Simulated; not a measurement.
Input deck for the program, then the block of the output on the nuclei.

The cell is an entry of the Crystallography Open Database (COD), relaxed with PBE at fixed cell and then changed (volume scaled by 0.96, ions relaxed).

```yaml
crystal:
  lattice:
    - [3.0639239581, 0.0, 0.0]
    - [-1.5319619791, 2.653435983, 0.0]
    - [0.0, 0.0, 4.8795485618]
  atoms:
    - { symbol: Ta, position: [0.3333333333, 0.6666666667, 0.2535209471] }
    - { symbol: Ta, position: [0.6666666667, 0.3333333333, 0.7464790529] }
    - { symbol: C, position: [0.0, 0.0, 0.0] }
kpoints:
  mp_grid: { grid: [17, 17, 10] }
scf:
  occupations: { method: fermi_dirac, width: 0.05 }
hamiltonian:
  xc: pbe
  pseudopotentials: { kind: paw }
output:
  forces: true
  stress: true
  populations: true
  efg: { quadrupole_moments_barn: { Ta: 3.17 }, contact_densities: true }
  write_density: true
  write_potential: true
  elf: true
  volumetric_format: npy
relax:
  f_tol: 0.02
  max_steps: 60
```

```sh
dft run input.yaml --threads 1 --pin off --max-ram 3072MiB --backend cpu --events-out ev --progress --plain --runs-dir out
```

The run relaxes the ions first, and the block belongs to the relaxed positions.

Of the output, the block on the nuclei alone is shown; the set-up, the SCF iterations, energies, forces and stress are cut. One atom of each set with nearly equal values is shown.

```
--- PAW observables at the nuclei: V_zz in 10²¹ V/m², potentials from the cell's mean, atoms counted from 1 ---
  atom   1  Ta V_zz =    -8.842636   η = 0.0000   by run symmetry: allowed   C_q = -677.7903 MHz
            electrostatic potential = -14501.437820 V   contact ρ = 8154505.701696 e/Å³
  atom   3  C  V_zz =    -0.018561   η = 0.0000   by run symmetry: allowed
            electrostatic potential = -431.307945 V   contact ρ = 869.049963 e/Å³
```

The relaxation (3 steps) took 41 s of wall time (41 s of CPU time) and 0.6 GiB at its peak, on 1 thread of Intel Xeon Platinum 8259CL CPU @ 2.50GHz (Skylake/Cascade Lake) (x86_64; 16 cores open to the job, memory cap 3.0 GiB, no GPU), a shared host with a load of 0.7 a core.

With no gap above 0.1 eV, as in a metal, the gradients converge slowly in k; expect changes of a tenth or more on a denser mesh. Without spin–orbit coupling the gradients at and beside Ta can be off by some per cent, at some sites by more. With these PAW files V_zz is typically within 2 to 3 % of all-electron values, but misses above 10 % occur on Ta. At this changed cell the PBE pressure is 16 GPa.
